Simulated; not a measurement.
All numbers below come from DFT PBE, scalar-relativistic, plane waves, PAW. Cutoff 420 eV, Γ-centred meshes of about 0.25 Å⁻¹ or finer for metals and 0.3 Å⁻¹ for insulators (2π included), Gaussian smearing. No spin polarisation.

All energies are static (0 K, no zero-point motion).

Two relaxed structures of Sn₃F₂:

1.

```cif
data_structure
_symmetry_space_group_name_H-M 'I4/mmm'
_symmetry_Int_Tables_number 139
_cell_length_a 3.6244
_cell_length_b 3.6244
_cell_length_c 15.6772
_cell_angle_alpha 90.000
_cell_angle_beta 90.000
_cell_angle_gamma 90.000
_cell_volume 205.94
loop_
_atom_site_label
_atom_site_type_symbol
_atom_site_symmetry_multiplicity
_atom_site_Wyckoff_symbol
_atom_site_fract_x
_atom_site_fract_y
_atom_site_fract_z
_atom_site_occupancy
Sn1 Sn 4 e 0.00000 0.00000 0.35897 1
Sn2 Sn 2 a 0.00000 0.00000 0.00000 1
F1 F 4 e 0.00000 0.00000 0.21757 1
```

2.

```cif
data_structure
_symmetry_space_group_name_H-M 'P-3m1'
_symmetry_Int_Tables_number 164
_cell_length_a 3.6651
_cell_length_b 3.6651
_cell_length_c 12.0070
_cell_angle_alpha 90.000
_cell_angle_beta 90.000
_cell_angle_gamma 120.000
_cell_volume 139.68
loop_
_atom_site_label
_atom_site_type_symbol
_atom_site_symmetry_multiplicity
_atom_site_Wyckoff_symbol
_atom_site_fract_x
_atom_site_fract_y
_atom_site_fract_z
_atom_site_occupancy
Sn1 Sn 1 a 0.00000 0.00000 0.00000 1
Sn2 Sn 2 d 0.33333 0.66667 0.60098 1
F1 F 2 d 0.66667 0.33333 0.90378 1
```

Question: Which would you expect to be lower, and how large is the difference?

Answer: Cell 2 is lower, by 37 meV/atom. Cell 1 has space group I4/mmm (No. 139), 20.6 Å³/atom and no gap on its mesh; cell 2 has space group P-3m1 (No. 164), 27.9 Å³/atom and no gap. Counting F atoms around Sn (those within 1.25 times the shortest such distance or 1.15 times the sum of covalent radii; the shortest distance is added where it is long for a bond; a slash parts the counts of unlike sites), cell 1 has Sn 1/2 from 3.4 Å and cell 2 has Sn 3 from 4.2 Å/6 from 2.4 Å. In cell 1, Sn on a site of symmetry 4mm has 1 F at 2.22 Å, 4 F at 2.83 Å and 4 Sn at 3.38 Å; Sn on a site of symmetry 4/mmm has 8 Sn at 3.38 Å, 2 F at 3.41 Å and 4 Sn at 3.62 Å; F has 1 Sn at 2.22 Å, 4 F at 2.76 Å, 4 Sn at 2.83 Å and 1 Sn at 3.41 Å. In cell 2, Sn on a site of symmetry -3m has 6 F at 2.41 Å; Sn on a site of symmetry 3m has 3 Sn at 3.22 Å, 6 Sn at 3.67 Å and 3 F at 4.21 Å; around F lie 3 Sn at 2.41 Å, 3 F at 3.13 Å, 6 F at 3.67 Å, 3 Sn at 4.21 Å and 3 Sn at 4.39 Å. Both come from trial cells of a structure search, whose lowest cell (C2/m, 22.7 Å³/atom) lies 62 meV/atom below the lower of the two.

Weakly bound directions are ill-defined at this level, which has no dispersion term (I4/mmm, P-3m1), and this can change margins and order among such cells. Cells relaxed within their symmetry can be saddle points. Some structure types and database cells were kept out of the candidates from the start, so a known form may be missing.

Cost: 3 of the runs behind this (PBE cell relaxation; inputs of 5 to 10 atoms) took 37 s to 10 min of wall time each, on one thread of Intel Xeon Platinum 8259CL (Skylake/Cascade Lake). Launch command: `dft run input.yaml --threads 1 --pin off --max-ram 2560MiB --backend cpu --events-out ev --progress --plain --runs-dir out`. The hosts were shared with other jobs. The program was a development build.
